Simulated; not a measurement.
CdS (rocksalt) at its r2SCAN geometry: many-body runs on a coarse mesh, with settings drawn wide and some wrong on purpose. No gap below is converged. The cell comes from a prototype generator: it can be a known phase or a hypothetical one. Spin polarisation is off.

The first input:
```yaml
crystal:
  lattice:
    - [0.0, 2.7267765442, 2.7267765442]
    - [2.7267765442, 0.0, 2.7267765442]
    - [2.7267765442, 2.7267765442, 0.0]
  atoms:
    - { symbol: Cd, position: [0.0, 0.0, 0.0] }
    - { symbol: S, position: [0.5, 0.5, 0.5] }
kpoints:
  mp_grid: { grid: [4, 4, 4] }
hamiltonian:
  xc: hse06
scf:
  occupations: { method: fixed }
gw:
  n_empty_bands: 100000
  ecut_chi: 80
  qp_bands: [v1, c1]
  qp_kpoints: band_edges
  screening: { model: contour_deformation }
```

**Question.** How does it end?

**Answer.** It is rejected at once.
```
Error: inconsistent input (gw.n_empty_bands, basis.ecutwfc): the count of 100013 bands up to the last of gw.n_empty_bands exceeds the smallest per-k basis n_pw = 772 of the GW NSCF pass (the SCF k-mesh) (at k = [0.250000, -0.500000, -0.250000] in reciprocal lattice vectors) — raise basis.ecutwfc, or ask for fewer bands where the run can do with them
```

**Question.** And with these blocks in place of the first input's?
```yaml
hamiltonian:
  xc: lda
gw:
  n_empty_bands: 30
  ecut_chi: 10
  qp_bands: [v1, c1]
  qp_kpoints: band_edges
  screening: { model: contour_deformation }
```

**Answer.** The ground state converges, and G0W0 is refused: the bands overlap, so this is a metal on the mesh.
```
Error: G₀W₀ refused: G₀W₀ cannot use this state: at this run's density its bands do not stand apart. Band 13 (counted from 1, as in the quasiparticle table) reaches 9.644044 eV at k = (0.000000, 0.000000, -0.500000) and band 14 falls to 9.563097 eV at k = (0.000000, -0.500000, -0.500000), in fractional coordinates: -8.095e-2 eV apart, where more than 1.000e-3 eV is needed. […]
```

**Question.** And with these blocks in place of the first input's?
```yaml
hamiltonian:
  xc: pbe
gw:
  n_empty_bands: 60
  ecut_chi: 80
  qp_bands: [v1, c1]
  qp_kpoints: band_edges
  screening: { model: contour_deformation }
```

**Answer.** It runs. The PBE gap over the mesh, 0.22 eV, becomes 0.78 eV, with 73 bands summed and 59 plane waves in the screening.
```
--- G₀W₀: contour deformation, 8 samples at zero and on the imaginary axis and 2 off it, 64 q-points, 60 empty bands' worth ---
    ik  band        ε_KS         Σx   Σc(E_QP)       V_xc       Z   E_QP_lin       E_QP  E_QP is
     0    13      9.1222   -18.1526     2.6292   -15.2548  0.7399     8.8523     8.8536  root
     0    14     10.8402   -10.3219    -3.8311   -14.5259  0.7862    11.2149    11.2130  root
     1    13      9.4820   -19.4071     2.6002   -16.5556  0.7464     9.2296     9.2307  root
     1    14     13.2435    -9.7788    -4.0556   -14.2218  0.7743    13.6326    13.6309  root
     2    13      9.8982   -20.8243     2.6117   -17.9823  0.7521     9.6669     9.6678  root
     2    14     13.3600    -6.5342    -4.0822   -10.7979  0.7982    13.5438    13.5415  root
     4    13      8.6637   -18.9192     2.7851   -15.8094  0.7395     8.3369     8.3391  root
     4    14     12.5108    -9.3106    -4.0147   -13.7281  0.7807    12.9161    12.9136  root
     5    13      9.7493   -20.4372     2.5874   -17.6052  0.7520     9.5036     9.5048  root
     5    14     14.2989    -7.8423    -4.4261   -12.6376  0.7808    14.6692    14.6681  root
     6    13      7.7136   -17.4464     3.0007   -14.0858  0.7198     7.3497     7.3537  root
     6    14     10.1143    -9.3854    -3.6772   -13.3943  0.7902    10.4473    10.4460  root
```
The points are ik 0 = (0, 0, 0) (Γ), ik 1 = (0, 0, 1/4), ik 2 = (0, 0, -1/2), ik 4 = (0, 1/4, -1/2), ik 5 = (0, 1/4, -1/4), ik 6 = (0, -1/2, -1/2); band 13 is the last filled one.

The runs are scalar-relativistic, without spin-orbit coupling.

With a shallow d shell on the cation, G0W0 converges slowly in bands and cutoff, so these values are in doubt.
